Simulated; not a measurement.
A crystal relaxed with r2SCAN in a PAW code has space group Pmm2 (No. 25) and a = 4.239 Å, b = 8.482 Å, c = 5.993 Å.

```csv
atom,site,x,y,z
Xx,1a,0.0000,0.0000,0.9982
As,1c,0.5000,0.0000,0.2203
In,2h,0.5000,0.2410,0.4999
As,2g,0.0000,0.2372,0.7607
In,1b,0.0000,0.5000,0.0009
As,1d,0.5000,0.5000,0.2594
```

With r2SCAN the gap is 0.60 eV and direct, at Γ. With HSE06 the gap is 0.89 eV and direct, at Γ. Meshes: r2SCAN 6×4×4, HSE06 4×2×4.

Task: Which element is Xx?
A. Al
B. B
C. Ga
D. Tl

Result: A. Xx is Al: AlIn3As4, ordered on the zincblende lattice (Pmm2) with 8 atoms a cell. Around Al lie 4 As at 2.46–2.50 Å; around As lie 2 Al at 2.50 Å and 2 In at 2.64 Å; around In lie 4 As at 2.63–2.64 Å; around As lie 1 Al at 2.46 Å and 3 In at 2.63–2.65 Å; around In lie 4 As at 2.63–2.65 Å; around As lie 4 In at 2.63 Å.

Values at 0 K without nuclear motion; spin polarisation is off, and the phase may be a hypothetical one.

Spin-orbit coupling is left out, which matters wherever the heavy atoms make up the band edges.

The meshes of the hybrids are coarse, so their gaps aren't converged to the digits shown.

Time and hardware: 5 timed runs behind this (inputs of 8 atoms) took 23 s to 3 min of wall time each (median 68 s), on 4 threads of Arm Neoverse V2. Among them: r2SCAN single point, 23 s; r2SCAN relaxation, 77 s; HSE06 single point, 3 min. Each time covers all that its run computed. The hosts were shared, so the times are rough. The program was a development build.
